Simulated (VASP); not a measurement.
Write the native input for VASP 6.6.1 that does the following.

| Item | Value |
| --- | --- |
| Task | single point |
| Functional | PBE |
| Potentials or basis | VASP PAW PBE potentials, release 64 (Mg, Se) |
| Cutoff | 520 eV |
| k mesh | 8 × 8 × 4 |
| Occupations | gaussian, width 0.03 eV |
| Spin | no spin polarisation |
| Further INCAR settings | ALGO = Fast; EDIFF = 1e-07 |

The structure of MgSe lies in POSCAR:

```
MgSe
1.0
    4.2533280000      0.0000000000      0.0000000000
   -2.1266640000      3.6834900000      0.0000000000
    0.0000000000      0.0000000000      6.8678500000
Mg Se
2 2
Direct
    0.6666670000      0.3333330000      0.4983160000
    0.3333330000      0.6666670000      0.9983160000
    0.6666670000      0.3333330000      0.8768460000
    0.3333330000      0.6666670000      0.3768460000
```

The cell was built by a generator and needn't be a form met in nature.

One way to write it, as run:

INCAR

```
ALGO = Fast ; EDIFF = 1E-7
ENCUT = 520 ; GGA = PE
ISIF = 2 ; ISMEAR = 0
KPAR = 8 ; LASPH = T
LCHARG = F ; LREAL = F
LWAVE = F ; NELM = 100
PREC = Accurate ; SIGMA = 0.03
```

KPOINTS

```
k-points
0
Gamma
  8 8 4
```

Potentials or basis: VASP PAW PBE potentials, release 64 (Mg, Se).

The run is started by

```bash
$ cat potpaw_PBE.64/Mg/POTCAR potpaw_PBE.64/Se/POTCAR > POTCAR
$ mpirun -np 8 vasp_std > vasp.out
```

Results of the run:

```json
{"Pressure": "0.0 GPa", "Largest force": "0.004 eV/Å", "Band gap on the k mesh": "2.56 eV, direct"}
```

It took 8.1 s on 8 MPI ranks on Intel(R) Xeon(R) Platinum 8559C (Emerald Rapids), with other jobs on the host, peak memory 0.25 GiB a rank.
